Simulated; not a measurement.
Theory: DFT PBE, scalar-relativistic, plane waves, PAW. All cells share a 420 eV cutoff and Γ-centred k meshes spaced at most about 0.3 Å⁻¹ (about 0.25 or finer for metals, 2π included). No spin polarisation.

These are static total energies at zero pressure.

Two forms of Si3P2 were relaxed alike.

A.

```yaml
crystal:
  lattice:
    - [4.36452, 0.00000, 0.00000]
    - [0.00000, 4.36452, 0.00000]
    - [0.00000, 0.00000, 4.96344]
  atoms:
    - { symbol: Si, position: [0.50000, 0.00000, 0.84542] }
    - { symbol: Si, position: [0.00000, 0.50000, 0.84542] }
    - { symbol: Si, position: [0.00000, 0.00000, 0.55810] }
    - { symbol: P, position: [0.50000, 0.50000, 0.65190] }
    - { symbol: P, position: [0.00000, 0.00000, 0.09917] }
```

B.

```yaml
crystal:
  lattice:
    - [-2.28529, 2.28529, 3.84100]
    - [2.28529, -2.28529, 3.84100]
    - [2.28529, 2.28529, -3.84100]
  atoms:
    - { symbol: Si, position: [0.00000, 0.00000, 0.00000] }
    - { symbol: Si, position: [0.34697, 0.34697, 0.00000] }
    - { symbol: Si, position: [0.65303, 0.65303, 0.00000] }
    - { symbol: P, position: [0.75000, 0.25000, 0.50000] }
    - { symbol: P, position: [0.25000, 0.75000, 0.50000] }
```

Task: Which form is favoured at zero pressure, and by what margin per atom?

Result: B is lower, by 73 meV/atom. A has space group P4mm (No. 99), 18.9 Å³/atom and no gap on its mesh; B has space group I4/mmm (No. 139), 16.0 Å³/atom and no gap. Counting P atoms around Si (those within 1.25 times the shortest such distance or 1.15 times the sum of covalent radii; a plus sign parts nearer from farther groups; the shortest distance is added where it is long for a bond; a slash parts the counts of unlike sites), A has Si 1+1/4 and B has Si 4/8 from 3.0 Å. B holds Si–Si pairs (shortest 2.35 Å); in A the shortest Si–Si distance is 2.61 Å, near bonding range too. The denser one is the lower, and pressure would at first widen the difference. Even the lower one lies +0.32 eV/atom against the reference forms of the elements (uncorrected), so neither is stable at this level. Both come from invented guesses. The lowest form computed isn't among them: it has space group P-4m2 (No. 115), 15.9 Å³/atom and lies 18 meV/atom below the best shown.

Cells relaxed within their symmetry can be saddle points. Some types were kept out of the candidates beforehand, so the set may lack a known form.
